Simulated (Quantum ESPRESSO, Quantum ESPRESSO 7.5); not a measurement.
# In2Se2, 1 layer against a metal electrode: a series in the charge of the slab

Aim: how the results for In2Se2, 1 layer against a metal electrode change with the charge of the slab.

Main program and level: Quantum ESPRESSO 7.5; plane-wave DFT, PBE, GBRV ultrasoft pseudopotentials (geometry by pw.x at PBE-D3(BJ), GBRV ultrasoft).

**1. Set-up**

The cell holds 4 atoms: 2 Se and 2 In. Its edges and angles: a = 4.134 Å, b = 4.134 Å, c = 21.143 Å, α = 90.0°, β = 90.0°, γ = 120.0°. It derives from In2Se2. Vacuum lies along c.

Set-up: The slab is relaxed neutral under PBE-D3(BJ), then held. ESM with bc3: vacuum below and a metal electrode about 6 Å above the top atoms. Fermi-Dirac smearing of 0.004 Ry and a dense mesh. Charges are set per cell from the starting area.

Members 2, 3, 4.5, 6, 7 and 8 took the same steps and show in the table alone.

**2. Relaxing cell and ions of the reference**

What the set-up leaves free in this member is relaxed.

Input file ref.relax.in:

```
&control
  prefix = 'ref.relax'
  outdir = './out'
  pseudo_dir = './pseudo'
  nstep = 80
  forc_conv_thr = 0.0004
  calculation = 'vc-relax'
  etot_conv_thr = 1e-06
/
&system
  ibrav = 0
  nat = 4
  ntyp = 2
  ecutwfc = 50
  ecutrho = 250
  vdw_corr = 'grimme-d3'
  dftd3_version = 4
  occupations = 'smearing'
  smearing = 'fd'
  degauss = 0.004
/
&electrons
  conv_thr = 1e-09
  mixing_beta = 0.4
  electron_maxstep = 120
  mixing_mode = 'plain'
/
&ions
/
&cell
  cell_dofree = '2Dxy'
  press_conv_thr = 0.3
/
ATOMIC_SPECIES
  Se  78.9710  se_pbe_v1.uspp.F.UPF
  In  114.8180  in_pbe_v1.4.uspp.F.UPF
CELL_PARAMETERS angstrom
  4.13400000000000 0.00000000000000 0.00000000000000
  -2.06700000000000 3.58014901924487 0.00000000000000
  0.00000000000000 0.00000000000000 21.14290946413444
ATOMIC_POSITIONS crystal
  Se  0.333333333300 0.666666666700 0.378377442025
  In  0.000000000000 0.000000000000 0.432838004041
  In  0.000000000000 0.000000000000 0.567161995959
  Se  0.333333333300 0.666666666700 0.621622557975
K_POINTS automatic
  6 6 1 0 0 0
```

Launch:

```
> OMP_NUM_THREADS=1 mpirun -n 4 pw.x -nk 2 -in ref.relax.in > ref.relax.out
```

What it wrote:

```text
Program PWSCF v.7.5 starts
[citation notice left out]

     Parallel version (MPI & OpenMP), running on       4 processor cores
     Number of MPI processes:                 4
     Threads/MPI process:                     1

     MPI processes distributed on     1 nodes
[...]
Current dimensions of program PWSCF are:
     Max number of different atomic species (ntypx) = 10
     Max number of k-points (npk) =  40000
     Max angular momentum in pseudopotentials (lmaxx) =  4
     Message from routine setup:
     using ibrav=0 with symmetry is DISCOURAGED, use correct ibrav instead

     K-points division:     npool     =       2
     R & G space division:  proc/nbgrp/npool/nimage =       2
     Subspace diagonalization in iterative solution of the eigenvalue problem:
     a serial algorithm will be used

     Parallelization info
     --------------------
     sticks:   dense  smooth     PW     G-vecs:    dense   smooth      PW
     Min         522     423    124                70473    50533    7853
     Max         523     424    129                70476    50548    7856
     Sum        1045     847    253               140949   101081   15709

     Using Slab Decomposition

     bravais-lattice index     =            0
     lattice parameter (alat)  =       7.8121  a.u.
     unit-cell volume          =    2111.7034 (a.u.)^3
     number of atoms/cell      =            4
     number of atomic types    =            2
     number of electrons       =        38.00
     number of Kohn-Sham states=           23
     kinetic-energy cutoff     =      50.0000  Ry
     charge density cutoff     =     250.0000  Ry
     scf convergence threshold =      1.0E-09
     mixing beta               =       0.4000
     number of iterations used =            8  plain     mixing
     energy convergence thresh.=      1.0E-06
     force convergence thresh. =      4.0E-04
     press convergence thresh. =      3.0E-01
     Exchange-correlation=  SLA  PW   PBX  PBC
                           (   1   4   3   4   0   0   0)
     nstep                     =           80

     celldm(1)=   7.812128  celldm(2)=   0.000000  celldm(3)=   0.000000
     celldm(4)=   0.000000  celldm(5)=   0.000000  celldm(6)=   0.000000

     crystal axes: (cart. coord. in units of alat)
               a(1) = (   1.000000   0.000000   0.000000 )
               a(2) = (  -0.500000   0.866025   0.000000 )
               a(3) = (   0.000000   0.000000   5.114395 )

     reciprocal axes: (cart. coord. in units 2 pi/alat)
               b(1) = (  1.000000  0.577350 -0.000000 )
               b(2) = (  0.000000  1.154701  0.000000 )
               b(3) = (  0.000000 -0.000000  0.195527 )

     PseudoPot. # 1 for Se read from file:
     ./pseudo/se_pbe_v1.uspp.F.UPF
     Pseudo is Ultrasoft + core correction, Zval =  6.0
     Generated by new atomic code, or converted to UPF format
     Using radial grid of  877 points,  6 beta functions with:
                l(1) =   0
                l(2) =   0
                l(3) =   1
                l(4) =   1
                l(5) =   2
                l(6) =   2
     Q(r) pseudized with  8 coefficients,  rinner =    1.300   1.300   1.300
                                                       1.300   1.300

     PseudoPot. # 2 for In read from file:
     ./pseudo/in_pbe_v1.4.uspp.F.UPF
     Pseudo is Ultrasoft + core correction, Zval = 13.0
     Generated by new atomic code, or converted to UPF format
     Using radial grid of  889 points,  6 beta functions with:
                l(1) =   0
                l(2) =   0
                l(3) =   1
                l(4) =   1
                l(5) =   2
                l(6) =   2
     Q(r) pseudized with  6 coefficients,  rinner =    1.400   1.400   1.400
                                                       1.400   1.400

     atomic species   valence    mass     pseudopotential
     Se                6.00    78.97100     Se( 1.00)
     In               13.00   114.81800     In( 1.00)

     12 Sym. Ops. (no inversion) found

   Cartesian axes

     site n.     atom                  positions (alat units)
         1        Se     tau(   1) = (  -0.0000000   0.5773503   1.9351717  )
         2        In     tau(   2) = (   0.0000000   0.0000000   2.2137046  )
         3        In     tau(   3) = (   0.0000000   0.0000000   2.9006905  )
         4        Se     tau(   4) = (  -0.0000000   0.5773503   3.1792234  )

     --------------------------------------------
     DFT-D3 Dispersion Correction (3-body terms):
     --------------------------------------------
       Reference C6 values for interpolation:

         atom   Coordination number   C6
         Se         0.000           427.35
         Se         0.990           427.57
         Se         1.981           421.05
         In         0.000          1515.48
         In         0.963          1357.98
         In         1.938           855.83
         In         2.935           621.66

       Values used:

         atom   Coordination number  R0_AB[au]  C6      C8
         Se         2.972            3.332    421.05  29958.36
         In         4.261            4.027    621.66  91928.86
         In         4.261            4.027    621.66  91928.86
         Se         2.972            3.332    421.05  29958.36

         Molecular C6 ( Ry / a.u.^6 ) =      8254.71

     number of k points=     7  Fermi-Dirac smearing, width (Ry)=  0.0040
                       cart. coord. in units 2pi/alat
        k(    1) = (   0.0000000   0.0000000   0.0000000), wk =   0.0555556
        k(    2) = (   0.0000000   0.1924501   0.0000000), wk =   0.3333333
        k(    3) = (   0.0000000   0.3849002   0.0000000), wk =   0.3333333
        k(    4) = (   0.0000000  -0.5773503   0.0000000), wk =   0.1666667
        k(    5) = (   0.1666667   0.2886751   0.0000000), wk =   0.3333333
        k(    6) = (   0.1666667   0.4811252   0.0000000), wk =   0.6666667
        k(    7) = (   0.3333333   0.5773503   0.0000000), wk =   0.1111111

     Dense  grid:   140949 G-vectors     FFT dimensions: (  40,  40, 216)

     Smooth grid:   101081 G-vectors     FFT dimensions: (  36,  36, 180)

     Estimated max dynamical RAM per process >     174.58 MB

     Estimated total dynamical RAM >     663.90 MB

     Initial potential from superposition of free atoms

     starting charge      34.9999, renormalised to      38.0000

     negative rho (up, down):  5.237E-04 0.000E+00
     Starting wfcs are   26 randomized atomic wfcs

     total cpu time spent up to now is        2.0 secs

     per-process dynamical memory:    71.1 Mb

[...]
negative rho (up, down):  6.444E-04 0.000E+00

     Forces acting on atoms (cartesian axes, Ry/au):

     atom    1 type  1   force =     0.00000000    0.00000000   -0.00836338
     atom    2 type  2   force =     0.00000000    0.00000000    0.00488330
     atom    3 type  2   force =     0.00000000    0.00000000   -0.00488330
     atom    4 type  1   force =     0.00000000    0.00000000    0.00836338

     Total force =     0.013696     Total SCF correction =     0.000072

     Computing stress (Cartesian axis) and pressure

     negative rho (up, down):  6.444E-04 0.000E+00
          total   stress  (Ry/bohr**3)                   (kbar)     P=       -1.90
  -0.00003190   0.00000000   0.00000000           -4.69        0.00        0.00
   0.00000000  -0.00003190   0.00000000            0.00       -4.69        0.00
   0.00000000   0.00000000   0.00002508            0.00        0.00        3.69

     Energy error            =      1.2E-03 Ry
     Gradient error          =      8.4E-03 Ry/Bohr
     Cell gradient error     =      4.7E+00 kbar

     number of scf cycles    =   3
     number of bfgs steps    =   2

     enthalpy           old  =    -354.3756212535 Ry
     enthalpy           new  =    -354.3767915760 Ry

     CASE: enthalpy          _new < enthalpy          _old

     new trust radius        =       0.0302487767 bohr
     new conv_thr            =       0.0000000002 Ry

     new unit-cell volume =   2098.83705 a.u.^3 (   311.01556 Ang^3 )
     density =      2.06931 g/cm^3

CELL_PARAMETERS (angstrom)
   4.121386739   0.000000000   0.000000000
  -2.060693369   3.569225614   0.000000000
   0.000000000   0.000000000  21.142909464

ATOMIC_POSITIONS (crystal)
Se               0.3333333333        0.6666666667        0.3765684502
In              -0.0000000000       -0.0000000000        0.4347810505
In              -0.0000000000       -0.0000000000        0.5652189495
Se               0.3333333333        0.6666666667        0.6234315498

[...]
NEW-OLD atomic charge density approx. for the potential
     New effective cutoffs (rho, wfc):  251.41   50.30

     negative rho (up, down):  6.411E-04 0.000E+00

     total cpu time spent up to now is       50.9 secs

     per-process dynamical memory:    78.6 Mb

[...]
!    total energy              =    -354.37741261 Ry
[...]
Total force =     0.009462     Total SCF correction =     0.000066
[...]
number of bfgs steps    =   3
[...]
new trust radius        =       0.0171718556 bohr
[...]
!    total energy              =    -354.37773502 Ry
[...]
Total force =     0.012036     Total SCF correction =     0.000008
[...]
number of bfgs steps    =   4
[...]
WARNING: bfgs curvature condition failed, Theta= 0.998
     new trust radius        =       0.0188890412 bohr
[...]
!    total energy              =    -354.37809354 Ry
[...]
Total force =     0.013003     Total SCF correction =     0.000007
[...]
number of bfgs steps    =   5
[...]
new trust radius        =       0.0283335618 bohr
[...]
!    total energy              =    -354.37860881 Ry
[...]
Total force =     0.012817     Total SCF correction =     0.000005
[...]
number of bfgs steps    =   6
[...]
new trust radius        =       0.0425003427 bohr
[...]
!    total energy              =    -354.37926233 Ry
[...]
Total force =     0.011052     Total SCF correction =     0.000042
[...]
number of bfgs steps    =   7
[...]
new trust radius        =       0.0637505140 bohr
[...]
!    total energy              =    -354.37988666 Ry
[...]
Total force =     0.006668     Total SCF correction =     0.000028
[...]
number of bfgs steps    =   8
[...]
new trust radius        =       0.0437592744 bohr
[...]
!    total energy              =    -354.38003191 Ry
[...]
Total force =     0.002011     Total SCF correction =     0.000038
[...]
number of bfgs steps    =   9
[...]
new trust radius        =       0.0017590019 bohr
[...]
!    total energy              =    -354.38003670 Ry
[...]
Total force =     0.001280     Total SCF correction =     0.000009
[...]
number of bfgs steps    =  10
[...]
new trust radius        =       0.0019349021 bohr
[...]
!    total energy              =    -354.38003993 Ry
[...]
Total force =     0.000933     Total SCF correction =     0.000006
[...]
number of bfgs steps    =  11
[...]
new trust radius        =       0.0025683436 bohr
[...]
!    total energy              =    -354.38004315 Ry
[...]
Total force =     0.000960     Total SCF correction =     0.000009
[...]
number of bfgs steps    =  12
[...]
new trust radius        =       0.0016606587 bohr
[...]
!    total energy              =    -354.38004496 Ry
[...]
Total force =     0.000878     Total SCF correction =     0.000004
[...]
number of bfgs steps    =  13
[...]
new trust radius        =       0.0018267245 bohr
[...]
Self-consistent Calculation

     iteration #  1     ecut=    50.00 Ry     beta= 0.40
     Davidson diagonalization with overlap
     ethr =  1.00E-06,  avg # of iterations =  2.0

     Threshold (ethr) on eigenvalues was too large:
     Diagonalizing with lowered threshold

     Davidson diagonalization with overlap
     ethr =  2.25E-09,  avg # of iterations =  5.0

     negative rho (up, down):  3.821E-04 0.000E+00

     total cpu time spent up to now is      222.7 secs

     total energy              =    -354.38004563 Ry
     estimated scf accuracy    <       0.00000132 Ry

[...]
iteration #  7     ecut=    50.00 Ry     beta= 0.40
[...]
negative rho (up, down):  3.820E-04 0.000E+00

[...]
End of self-consistent calculation

          k = 0.0000 0.0000 0.0000 ( 12587 PWs)   bands (ev):

   -15.4690 -15.2833 -15.2833 -15.1995 -15.1995 -15.1934 -15.1934 -15.0177
   -15.0177 -14.9872 -13.9648 -13.8324  -6.7945  -4.4816  -1.9096  -1.9096
    -1.8345  -1.8345  -1.5227   0.1520   1.3710   3.6061   3.6061

          k =-0.0000 0.1975 0.0000 ( 12591 PWs)   bands (ev):

   -15.4700 -15.3596 -15.2888 -15.2805 -15.2003 -15.1816 -15.1796 -15.0562
   -15.0198 -14.9262 -13.7043 -13.5850  -6.6724  -4.6362  -3.0871  -2.8526
    -2.2154  -2.1057  -1.4531   1.0702   2.0404   2.9439   3.8111

          k =-0.0000 0.3950 0.0000 ( 12589 PWs)   bands (ev):

   -15.5295 -15.4190 -15.4132 -15.2805 -15.2135 -15.1460 -15.1457 -15.0761
   -15.0236 -14.8747 -13.1594 -13.0669  -6.6970  -5.6002  -4.0680  -3.1461
    -2.7283  -2.5678  -1.7936   1.0597   1.1765   3.0856   3.3720

          k = 0.0000-0.5925 0.0000 ( 12656 PWs)   bands (ev):

   -15.5754 -15.4707 -15.4122 -15.2820 -15.2199 -15.1285 -15.1269 -15.0831
   -15.0249 -14.8548 -12.8507 -12.7767  -6.9819  -6.2137  -3.9313  -2.9824
    -2.9512  -2.7705  -2.3774   0.8633   0.8795   2.7729   3.0889

          k = 0.1710 0.2962 0.0000 ( 12599 PWs)   bands (ev):

   -15.5032 -15.4105 -15.3870 -15.2843 -15.2047 -15.1610 -15.1600 -15.0680
   -15.0253 -14.8861 -13.3027 -1
[key lines of the parts left out:]
total energy              =    -354.38004615 Ry
the Fermi energy is    -0.5968 ev
convergence has been achieved in   7 iterations
```

Wall time 4.6 min (4 MPI ranks of Intel Xeon Platinum 8375C at 2.90GHz (Ice Lake), shared host); peak memory 0.86 GiB; 18 min of CPU time.

Relaxation path:

```
step  energy less that of the first step (eV)  largest force (eV/Å)  volume (Å³)
   1                                   0.0000                0.6326       312.92
   2                                  -0.0216                0.3977       312.79
   3                                  -0.0376                0.2150       312.26
   4                                  -0.0460                0.1550       311.02
   5                                  -0.0504                0.2156       309.85
   6                                  -0.0553                0.2357       308.57
   7                                  -0.0623                0.2330       306.66
   8                                  -0.0712                0.2008       303.80
   9                                  -0.0797                0.1209       299.54
  10                                  -0.0816                0.0363       296.63
  11                                  -0.0817                0.0205       296.74
  12                                  -0.0817                0.0148       296.87
  13                                  -0.0818                0.0162       297.04
  14                                  -0.0818                0.0126       297.13
  15                                  -0.0818                0.0077       297.15
  16                                  -0.0818                0.0018       297.14
  17                                  -0.0811                0.0023       297.14
```

```
cell as run  before  after  change
      a (Å)   4.134  4.028  -2.6 %
      b (Å)   4.134  4.028  -2.6 %
```

The atoms that moved most (Å, along periodic axes as changes of fractional coordinates times the final cell, across vacuum about the mean position):

```
atom     dx     dy      dz  length
 Se4  0.000  0.000   0.119   0.119
 Se1  0.000  0.000  -0.119   0.119
 In3  0.000  0.000  -0.023   0.023
 In2  0.000  0.000   0.023   0.023
```

The relaxed structure:

```xyz
4
Lattice="4.0284 0.0000 0.0000 -2.0142 3.4887 0.0000 0.0000 0.0000 21.1429" Properties=species:S:1:pos:R:3
Se    0.0000    2.3258    7.8806
In    0.0000    0.0000    9.1746
In    0.0000    0.0000   11.9683
Se    0.0000    2.3258   13.2623
```

 The last row is no step: it is a fresh SCF in the final cell with a new plane-wave basis, +1 meV from the row before.

Read from the output:

```
free energy  : -4821.5855 eV
Fermi energy : -0.5992 eV
```

(Part 1 of 3 ends here.)

[Logs are printed without paths, hosts, clocks, repeated set-up lines and the standing remarks that a program may print on its own settings, such as how far it seeks lower states.]

[Hosts, paths, dates, database ids (printed as entryN), source tags and the programs' standing remarks are cut or masked in the printed files.]

[Maps of the electrostatic potential energy from the unnamed code leave out the sawtooth potential of an applied field or a dipole correction, so their vacuum need not be flat; planar profiles and work functions include it.]
